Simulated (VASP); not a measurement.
Input of a VASP 6.6.1 run:

File INCAR:

```
SYSTEM = ReSe2
PREC     = Accurate       ! precision mode
ENCUT    = 520            ! plane-wave cutoff, eV
EDIFF    = 1E-6           ! SCF threshold, eV
ISMEAR   = -1             ! smearing method
SIGMA    = 0.03           ! smearing width, eV
LREAL    = .FALSE.        ! projectors in reciprocal space
LASPH    = .TRUE.         ! aspherical terms in the spheres
NELM     = 100            ! most SCF steps
ALGO     = Normal         ! electronic algorithm
ISIF     = 2              ! what is computed and relaxed
LWAVE    = .FALSE.        ! write WAVECAR
LCHARG   = .FALSE.        ! write CHGCAR
GGA      = PE             ! functional
NBANDS   = 16             ! bands
```

KPOINTS

```
regular mesh
0
G
  10 10 10
  0 0 0
```

Contents of POSCAR:

```
ReSe2
1.0
    0.0000000000      3.0428812163      3.0428812163
    3.0428812163      0.0000000000      3.0428812163
    3.0428812163      3.0428812163      0.0000000000
Re Se
1 2
Direct
    0.0000000000      0.0000000000      0.0000000000
    0.2500000000      0.2500000000      0.2500000000
    0.7500000000      0.7500000000      0.7500000000
```

Potentials or basis: VASP PAW PBE potentials, release 64 (Re, Se).

The run is started by

```console
$ cat potpaw_PBE.64/Re/POTCAR potpaw_PBE.64/Se/POTCAR > POTCAR
$ mpirun -np 1 vasp_std > vasp.out
```

Q: Estimate the band gap on the k mesh.

A: None (metal or under the smearing width).

Q: What does it give for the pressure?

A: 0.3 GPa.

Spin-orbit coupling is left out, which matters for the levels of Re.

The PBE single point behind this (3 atoms in its input) took 16 s of wall time on one MPI rank of Intel Xeon 6975P-C (Granite Rapids). The host was shared with other jobs.
